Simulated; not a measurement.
**CsBr: levels along high-symmetry lines**

```
CELL_PARAMETERS angstrom
6.24391 0.00000 0.00000
-3.12196 5.40739 0.00000
0.00000 0.00000 7.32538
ATOMIC_POSITIONS crystal
Cs 0.33333 0.66667 0.93802
Cs 0.66667 0.33333 0.43802
Br 0.33333 0.66667 0.43798
Br 0.66667 0.33333 0.93798
```

Atoms are numbered in the order listed.

The cell was built from the wurtzite type and relaxed in the same program, and has space group P6_3/mmc; it needn't be a known or the stable phase. The relaxation left the symmetry of that type.

No spin–orbit coupling, which matters for the heavy atoms here.

Method: DFT, PBE, all-electron LAPW, scalar-relativistic.

Numerical set-up: a Γ-centred 8×8×5 k mesh, Fermi–Dirac smearing of 0.05 eV, basis error target 1 meV/atom, no spin polarisation.

Points in fractions of the reciprocal vectors of this cell: Γ (0, 0, 0), M (0.5, 0, 0), K (0.333, 0.333, 0), A (0, 0, 0.5), L (0.5, 0, 0.5), H (0.333, 0.333, 0.5). The path joins them by straight lines in the order Γ–M–K–Γ–A–L–H–A–L; legs that retrace an earlier one aren't tabulated. Energies are in eV from the top of the valence band.

List the levels at H between -14 and 7.5 eV.

-12.04 (×2), -6.43 (×2), -6.33 (×2), -6.29 (×2), -0.54 (×2), -0.27 (×2), -0.10 (×2), 5.55 (×2), 7.08 (×2), 7.20 (×2), 7.40 (×2).

List the levels at A between -14 and 7.5 eV.

-12.02 (×2), -6.39 (×4), -6.32 (×2), -0.43 (×2), -0.26 (×4), 5.01 (×2), 7.35 (×4).

List the levels at K between -14 and 7.5 eV.

-12.03 (×2), -6.50, -6.41 (×2), -6.36, -6.31 (×2), -0.35 (×2), -0.12, -0.08 (×2), -0.04, 5.19, 5.29, 6.48 (×2), 6.91 (×2), 6.95.

What is the band gap?

4.05 eV, direct at Γ.

Kohn–Sham gaps of semilocal functionals usually fall short of measured ones.

Timing: the run behind this (4 atoms in its input) needed 76 s of wall time on one thread of Arm Neoverse V2. Launch command: `dft run input.yaml --threads 1 --pin off --max-ram 3072MiB --backend cpu --events-out ev --progress --plain --runs-dir out`. The host was shared, so the time is rough. The program was a development build.
